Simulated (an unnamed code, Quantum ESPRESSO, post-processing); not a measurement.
# honeycomb ZnS, 1 layer in a field-effect set-up, part 4 of 7

Aim: where the induced charge goes and how the bands change when honeycomb ZnS, 1 layer is doped by a gate.

Quantum ESPRESSO 7.5; plane-wave DFT, PBE, GBRV ultrasoft pseudopotentials; geometry by the unnamed code with PAW datasets.

So far. Step 3 (SCF with pw.x: neutral sheet, no gate): The run needed 13 iterations to bring the estimated error under 1e-07 Ry. Step 6 (Bands along a path: neutral sheet, no gate): Along this path the valence top lies at Γ and the conduction bottom at Γ.

## 7. Self-consistent run: charge -0.0262 e against a gate

gate = .true. adds a charged plate at zgate that balances tot_charge; a barrier (block_1 to block_2, block_height) keeps the electrons off it, and dipfield leaves the far side free of field. Negative tot_charge adds electrons. The total energies that the log prints beside a gate are not used here.

The input, g1.in:

```
&control
  prefix = 'g1'
  outdir = './out'
  pseudo_dir = './pseudo'
  calculation = 'scf'
  tprnfor = .true.
  tefield = .true.
  dipfield = .true.
  gate = .true.
/
&system
  ibrav = 0
  nat = 2
  ntyp = 2
  ecutwfc = 40
  ecutrho = 200
  occupations = 'smearing'
  smearing = 'fd'
  degauss = 0.004
  edir = 3
  emaxpos = 0.251636
  eopreg = 0.01
  eamp = 0.0
  zgate = 0.263636
  block = .true.
  block_1 = 0.172727
  block_2 = 0.354545
  block_height = 2.0
  tot_charge = -0.0262
  nbnd = 19
/
&electrons
  conv_thr = 1e-07
  mixing_beta = 0.4
  electron_maxstep = 120
  mixing_mode = 'local-TF'
  startingpot = 'file'
/
ATOMIC_SPECIES
  S   32.0600  s_pbe_v1.4.uspp.F.UPF
  Zn  65.3800  zn_pbe_v1.uspp.F.UPF
CELL_PARAMETERS angstrom
  3.88999999998761 0.00000000000000 0.00000000000000
  -1.94499999999380 3.36883882071073 0.00000000000000
  0.00000000000000 0.00000000000000 22.00000000000000
ATOMIC_POSITIONS crystal
  S   0.666666666667 0.333333333333 0.500000000000
  Zn  0.333333333333 0.666666666667 0.500000000000
K_POINTS automatic
  12 12 1 0 0 0
```

Launch:

```sh
$ cp -r out/g0.save out/g1.save
$ OMP_NUM_THREADS=1 mpirun -n 4 pw.x -nk 4 -in g1.in > g1.out
```

The log of the run:

```text
[banner, memory and clock lines left out]
Program PWSCF v.7.5 starts
[citation notice left out]

[...]
Message from routine setup:
[...]
bravais-lattice index     =            0
     lattice parameter (alat)  =       7.3510  a.u.
     unit-cell volume          =    1945.5801 (a.u.)^3
     number of atoms/cell      =            2
     number of atomic types    =            2
     number of electrons       =        26.03
     number of Kohn-Sham states=           19
     kinetic-energy cutoff     =      40.0000  Ry
     charge density cutoff     =     200.0000  Ry
     scf convergence threshold =      1.0E-07
     mixing beta               =       0.4000
     number of iterations used =            8  local-TF  mixing
     Exchange-correlation= SLA  PW   PBE  PBE
                           (   1   4   3   4   0   0   0)

[...]
PseudoPot. # 1 for S  read from file:
     ./pseudo/s_pbe_v1.4.uspp.F.UPF
     Pseudo is Ultrasoft + core correction, Zval =  6.0
     Generated by new atomic code, or converted to UPF format
     Using radial grid of  907 points,  6 beta functions with:
                l(1) =   0
                l(2) =   0
                l(3) =   1
                l(4) =   1
                l(5) =   2
                l(6) =   2
     Q(r) pseudized with  8 coefficients,  rinner =    1.300   1.300   1.300
                                                       1.300   1.300

     PseudoPot. # 2 for Zn read from file:
     ./pseudo/zn_pbe_v1.uspp.F.UPF
     Pseudo is Ultrasoft, Zval = 20.0
     Generated by new atomic code, or converted to UPF format
     Using radial grid of  943 points,  6 beta functions with:
                l(1) =   0
                l(2) =   0
                l(3) =   1
                l(4) =   1
                l(5) =   2
                l(6) =   2
     Q(r) pseudized with  8 coefficients,  rinner =    1.100   1.100   1.100
                                                       1.100   1.100

     atomic species   valence    mass     pseudopotential
     S                 6.00    32.06000     S ( 1.00)
     Zn               20.00    65.38000     Zn( 1.00)

      6 Sym. Ops. (no inversion) found

                                    s                        frac. trans.

      isym =  1     identity

 cryst.   s( 1) = (     1          0          0      )
                  (     0          1          0      )
                  (     0          0          1      )

 cart.    s( 1) = (  1.0000000 -0.0000000  0.0000000 )
                  (  0.0000000  1.0000000  0.0000000 )
                  (  0.0000000  0.0000000  1.0000000 )

      isym =  2     120 deg rotation - cryst. axis [0,0,1]

 cryst.   s( 2) = (     0          1          0      )
                  (    -1         -1          0      )
                  (     0          0          1      )

 cart.    s( 2) = ( -0.5000000 -0.8660254  0.0000000 )
                  (  0.8660254 -0.5000000  0.0000000 )
                  (  0.0000000  0.0000000  1.0000000 )

      isym =  3     120 deg rotation - cryst. axis [0,0,-1]

 cryst.   s( 3) = (    -1         -1          0      )
                  (     1          0          0      )
                  (     0          0          1      )

 cart.    s( 3) = ( -0.5000000  0.8660254  0.0000000 )
                  ( -0.8660254 -0.5000000  0.0000000 )
                  (  0.0000000  0.0000000  1.0000000 )

      isym =  4     inv. 180 deg rotation - cart. axis [1,0,0]

 cryst.   s( 4) = (    -1          0          0      )
                  (     1          1          0      )
                  (     0          0          1      )

 cart.    s( 4) = ( -1.0000000  0.0000000  0.0000000 )
                  (  0.0000000  1.0000000  0.0000000 )
                  (  0.0000000  0.0000000  1.0000000 )

      isym =  5     inv. 180 deg rotation - cryst. axis [0,1,0]

 cryst.   s( 5) = (     1          1          0      )
                  (     0         -1          0      )
                  (     0          0          1      )

 cart.    s( 5) = (  0.5000000  0.8660254  0.0000000 )
                  (  0.8660254 -0.5000000  0.0000000 )
                  (  0.0000000  0.0000000  1.0000000 )

      isym =  6     inv. 180 deg rotation - cryst. axis [1,1,0]

 cryst.   s( 6) = (     0         -1          0      )
                  (    -1          0          0      )
                  (     0          0          1      )

 cart.    s( 6) = (  0.5000000 -0.8660254  0.0000000 )
                  ( -0.8660254 -0.5000000  0.0000000 )
                  (  0.0000000  0.0000000  1.0000000 )

[...]
number of k points=    19  Fermi-Dirac smearing, width (Ry)=  0.0040
[...]
Dense  grid:    93007 G-vectors     FFT dimensions: (  36,  36, 192)

     Smooth grid:    66521 G-vectors     FFT dimensions: (  30,  30, 180)

     Adding charged plate to compensate the charge of the system - add_gatefield
     see PRB 89, 245406 (2014), works only for 2D systems perpendicular to z
                                i.e. 3rd lattice vector is (0,0,c)

        prefactor of the potential in [Ha a.u.]:    -0.003518
               position of the gate within cell:     0.26364
         ion-gate + gate-gate contribution to the total energy:    -1.371330
                         gate-gate contribution:     0.000639

        Adding potential to prevent charge spilling into region of the gate
[...]
total energy              =    -487.00824368 Ry
     estimated scf accuracy    <       0.00001769 Ry

     iteration #  6     ecut=    40.00 Ry     beta= 0.40
[...]
[...]
------------------
[...]
negative rho (up, down):  1.448E-03 0.000E+00

[...]
Dipole               -0.1907 Ry au,         -0.4847 Debye
[...]
total energy              =    -487.00823635 Ry
     estimated scf accuracy    <       0.00000800 Ry

     iteration #  7     ecut=    40.00 Ry     beta= 0.40
[...]
[...]
------------------
[...]
negative rho (up, down):  1.100E-03 0.000E+00

[...]
Dipole               -0.1974 Ry au,         -0.5016 Debye
[...]
total energy              =    -487.00823006 Ry
     estimated scf accuracy    <       0.00000701 Ry

     iteration #  8     ecut=    40.00 Ry     beta= 0.40
[...]
[...]
------------------
[...]
negative rho (up, down):  9.010E-04 0.000E+00

[...]
Dipole               -0.2055 Ry au,         -0.5223 Debye
[...]
total energy              =    -487.00823011 Ry
     estimated scf accuracy    <       0.00000440 Ry

     iteration #  9     ecut=    40.00 Ry     beta= 0.40
[...]
[...]
------------------
[...]
negative rho (up, down):  8.765E-04 0.000E+00

[...]
Dipole               -0.2068 Ry au,         -0.5256 Debye
[...]
total energy              =    -487.00823012 Ry
     estimated scf accuracy    <       0.00000136 Ry

     iteration # 10     ecut=    40.00 Ry     beta= 0.40
[...]
[...]
------------------
[...]
negative rho (up, down):  8.078E-04 0.000E+00

[...]
Dipole               -0.2079 Ry au,         -0.5284 Debye
[...]
total energy              =    -487.00823037 Ry
     estimated scf accuracy    <       0.00000020 Ry

     iteration # 11     ecut=    40.00 Ry     beta= 0.40
[...]
[...]
------------------
[...]
negative rho (up, down):  7.936E-04 0.000E+00

[...]
Dipole               -0.2077 Ry au,         -0.5280 Debye
[...]
End of self-consistent calculation

          k = 0.0000 0.0000 0.0000 (  8381 PWs)   bands (ev):

  -128.9137 -83.1297 -83.0564 -83.0564 -16.3230 -10.4443 -10.4443  -9.8184
    -9.8184  -9.7124  -5.8263  -4.2404  -4.2404  -1.7102   1.2516   1.7644
     2.5074   2.5432   2.7981

     occupation numbers
     1.0000   1.0000   1.0000   1.0000   1.0000   1.0000   1.0000   1.0000
     1.0000   1.0000   1.0000   1.0000   1.0000   0.9982   0.0000   0.0000
     0.0000   0.0000   0.0000

          k = 0.0000 0.0962 0.0000 (  8361 PWs)   bands (ev):

  -128.9137 -83.1297 -83.0564 -83.0564 -16.2822 -10.4446 -10.4241  -9.8297
    -9.8196  -9.7096  -5.7558  -4.7286  -4.3616  -1.2704   1.3329   1.8495
     2.4672   2.6073   2.7259

     occupation numbers
     1.0000   1.0000   1.0000   1.0000   1.0000   1.0000   1.0000   1.0000
     1.0000   1.0000   1.0000   1.0000   1.0000   0.1480   0.0000   0.0000
     0.0000   0.0000   0.0000

[...]
the Fermi energy is    -1.3657 ev

!    total energy              =    -487.00823041 Ry
     estimated scf accuracy    <       0.00000002 Ry
     smearing contrib. (-TS)   =      -0.00014050 Ry
     internal energy E=F+TS    =    -487.00808991 Ry

     The total energy is F=E-TS. E is the sum of the following terms:
     one-electron contribution =   -1521.40376496 Ry
     hartree contribution      =     757.78013609 Ry
     xc contribution           =     -50.64058285 Ry
     ewald contribution        =     328.62717287 Ry
     electric field correction =       0.00027874 Ry
     gate field correction     =      -1.37132981 Ry

     convergence has been achieved in  11 iterations

     negative rho (up, down):  7.936E-04 0.000E+00

     Forces acting on atoms (cartesian axes, Ry/au):

     atom    1 type  1   force =     0.00000000    0.00000000   -0.00200812
     atom    2 type  2   force =     0.00000000    0.00000000    0.00200812
     The non-local contrib.  to forces
     atom    1 type  1   force =     0.00000000    0.00000000   -0.00707762
     atom    2 type  2   force =     0.00000000    0.00000000   -0.00100408
     The ionic contribution  to forces
     atom    1 type  1   force =    -0.00000000    0.00000000    0.00000000
     atom    2 type  2   force =     0.00000000   -0.00000000    0.00000000
     The local contribution  to forces
     atom    1 type  1   force =     0.00000000   -0.00000000   -0.03288026
     atom    2 type  2   force =     0.00000000   -0.00000000   -0.12496275
     The core correction contribution to forces
     atom    1 type  1   force =     0.00000000   -0.00000000    0.00039137
     atom    2 type  2   force =     0.00000000    0.00000000    0.00000000
     The Hubbard contrib.    to forces
     atom    1 type  1   force =     0.00000000    0.00000000    0.00000000
     atom    2 type  2   force =     0.00000000    0.00000000    0.00000000
     The SCF correction term to forces
     atom    1 type  1   force =    -0.00000001    0.00000001    0.00007112
     atom    2 type  2   force =    -0.00000003    0.00000001    0.00098448

     Gate contribution to forces:
     atom    1 type  1   force =     0.00000000   -0.00000000    0.02225715
     atom    2 type  2   force =     0.00000000   -0.00000000    0.07419050

     Total force =     0.002840     Total SCF correction =     0.000987
     SCF correction compared to forces is large: reduce conv_thr to get better values

[...]
```

This step gave:

| Item | Value |
| --- | --- |
| Fermi energy | -1.366 eV |

The run needed 11 iterations to bring the estimated error under 1e-07 Ry.

## 8. Density by pp.x

The input, g1.rho.in:

```
&inputpp
  prefix = 'g1'
  outdir = './out'
  filplot = 'g1.rho.dat'
  plot_num = 0
/
```

Launch:

```sh
$ OMP_NUM_THREADS=1 mpirun -n 4 pp.x -in g1.rho.in > g1.rho.out
```

This step gave:

```
electrons by integration : 26.03 e
```

The density integrates to 26.026 electrons, as the 26.03 of the input ask.

## 9. Potential by pp.x

The potential should show the barrier, the kink at the plate, the step of the dipole correction and a flat far side.

The input, g1.pot.in:

```
&inputpp
  prefix = 'g1'
  outdir = './out'
  filplot = 'g1.pot.dat'
  plot_num = 11
/
```

Launch:

```sh
$ OMP_NUM_THREADS=1 mpirun -n 4 pp.x -in g1.pot.in > g1.pot.out
```

The log of the run:

```text
[banner, memory and clock lines left out]
Program POST-PROC v.7.5 starts
[citation notice left out]

[...]
./out/g1.save/

[...]
negative rho (up, down):  7.936E-04 0.000E+00

     Adding external electric field

     Computed dipole along edir(3) :
        Dipole               -0.2077 Ry au,         -0.5280 Debye
        Dipole field         -0.0013 Ry au,

        Potential amp.        0.1105 Ry
        Total length         41.1582 bohr

     Calling punch_plot, plot_num =  11

     Adding external electric field

     Computed dipole along edir(3) :
        Dipole               -0.2077 Ry au,         -0.5280 Debye
        Dipole field         -0.0013 Ry au,

        Potential amp.        0.1105 Ry
        Total length         41.1582 bohr

     Writing data to file  g1.pot.dat
     Message from routine chdens:
     namelist plot not found or invalid, exiting
```

Electrostatic potential energy of an electron, with the sawtooth; zero at the Fermi level. Table of potential energy, planar mean by z:

z (Å), potential energy, planar mean (eV) and a bar from the least value:
```
        0        3.2 #############
        1        3.2 #############
        2        3.2 #############
        3        3.2 #############
        4       27.9 ############################
        5       30.4 ##############################
        6       29.0 #############################
        7       29.3 #############################
        8        2.5 #############
        9        2.7 #############
       10        0.2 ###########
       11      -17.8 
       12        0.3 ###########
       13        3.0 #############
       14        3.2 #############
       15        3.2 #############
       16        3.2 #############
       17        3.2 #############
       18        3.2 #############
       19        3.2 #############
       20        3.2 #############
       21        3.2 #############
```

## 10. Induced charge

Planar mean against z:

```csv
z (Å),planar mean (e/Å³)
5,-7.5e-8
6,-1.3e-6
7,-2.1e-5
8,-5.5e-5
9,4.6e-4
10,0.00151
11,1.6e-4
12,-9.4e-5
13,1.4e-5
14,1.5e-5
15,3.8e-6
16,7.4e-7
17,1.3e-7
```

The running integral, electrons below z by z:

z (Å), running integral, electrons below z (e/Å²) and a bar from the least value:
```
        5    0.00000 #
        6    0.00000 #
        7   -0.00001 #
        8   -0.00007 
        9    0.00009 ##
       10    0.00120 ##################
       11    0.00193 #############################
       12    0.00200 ##############################
       13    0.00197 ##############################
       14    0.00199 ##############################
       15    0.00200 ##############################
       16    0.00200 ##############################
       17    0.00200 ##############################
       18    0.00200 ##############################
       19    0.00200 ##############################
       20    0.00200 ##############################
       21    0.00200 ##############################
```

## 11. SCF with pw.x: charge -0.0786 e against a gate

g2.in is the input of step 7 with these lines changed:

```diff
@@ -1,3 +1,3 @@
 &control
-  prefix = 'g1'
+  prefix = 'g2'
   outdir = './out'
@@ -28,3 +28,3 @@
   block_height = 2.0
-  tot_charge = -0.0262
+  tot_charge = -0.0786
   nbnd = 19
```

Launch:

```sh
$ cp -r out/g1.save out/g2.save
$ OMP_NUM_THREADS=1 mpirun -n 4 pw.x -nk 4 -in g2.in > g2.out
```

The log of the run:

```text
[banner, memory and clock lines left out]
Program PWSCF v.7.5 starts
[...]
Message from routine setup:
[...]
number of electrons       =        26.08
     number of Kohn-Sham states=           19
     kinetic-energy cutoff     =      40.0000  Ry
     charge density cutoff     =     200.0000  Ry
[...]
number of k points=    19  Fermi-Dirac smearing, width (Ry)=  0.0040
[...]
Dense  grid:    93007 G-vectors     FFT dimensions: (  36,  36, 192)
[...]
The initial density is read from file :
[...]
negative rho (up, down):  7.952E-04 0.000E+00
[...]
Starting wfcs are   17 randomized atomic wfcs +    2 random wfcs
[...]
negative rho (up, down):  2.218E-03 0.000E+00
[...]
estimated scf accuracy    <       0.02254854 Ry
[...]
negative rho (up, down):  5.219E-03 0.000E+00
[...]
estimated scf accuracy    <       0.00773515 Ry
[...]
negative rho (up, down):  6.861E-03 0.000E+00
[...]
estimated scf accuracy    <       0.00111325 Ry
[...]
negative rho (up, down):  6.658E-03 0.000E+00
[...]
estimated scf accuracy    <       0.00020660 Ry
[...]
negative rho (up, down):  4.967E-03 0.000E+00
[...]
estimated scf accuracy    <       0.00013939 Ry
[...]
negative rho (up, down):  3.120E-03 0.000E+00
[...]
estimated scf accuracy    <       0.00009145 Ry
[...]
negative rho (up, down):  2.097E-03 0.000E+00
[...]
estimated scf accuracy    <       0.00008028 Ry
[...]
negative rho (up, down):  1.242E-03 0.000E+00
[...]
estimated scf accuracy    <       0.00002963 Ry
[...]
negative rho (up, down):  1.178E-03 0.000E+00
[...]
estimated scf accuracy    <       0.00003134 Ry
[...]
negative rho (up, down):  7.586E-04 0.000E+00
[...]
estimated scf accuracy    <       0.00000236 Ry
[...]
negative rho (up, down):  7.754E-04 0.000E+00
[...]
Total length         41.1582 bohr
[...]
estimated scf accuracy    <       0.00000146 Ry
[...]
negative rho (up, down):  7.685E-04 0.000E+00
[...]
Computed dipole along edir(3) :
[...]
Dipole               -0.5943 Ry au,         -1.5104 Debye
        Dipole field         -0.0038 Ry au,
        Potential amp.        0.3160 Ry
        Total length         41.1582 bohr
[...]
the Fermi energy is    -1.0230 ev
!    total energy              =    -489.53891331 Ry
     estimated scf accuracy    <       0.00000008 Ry
     smearing contrib. (-TS)   =      -0.00017751 Ry
     internal energy E=F+TS    =    -489.53873580 Ry
[...]
one-electron contribution =   -1522.85737775 Ry
     hartree contribution      =     759.45730690 Ry
     xc contribution           =     -50.66179244 Ry
     ewald contribution        =     328.62717287 Ry
     electric field correction =       0.00228090 Ry
     gate field correction     =      -4.10632628 Ry
     convergence has been achieved in  12 iterations
     negative rho (up, down):  7.685E-04 0.000E+00
[...]
Total force =     0.007083     Total SCF correction =     0.001350
[...]
```

Hardware: 4 MPI ranks.

Numbers from this step:

- Fermi energy: -1.023 eV

[end of part 4 of 7]

[Logs are printed without paths, hosts, clocks, repeated set-up lines and the standing remarks that a program may print on its own settings, such as how far it seeks lower states.]

[Hosts, paths, dates, database ids (printed as entryN), source tags and the programs' standing remarks are cut or masked in the printed files.]

[Maps of the electrostatic potential energy from the unnamed code leave out the sawtooth potential of an applied field or a dipole correction, so their vacuum need not be flat; planar profiles and work functions include it.]
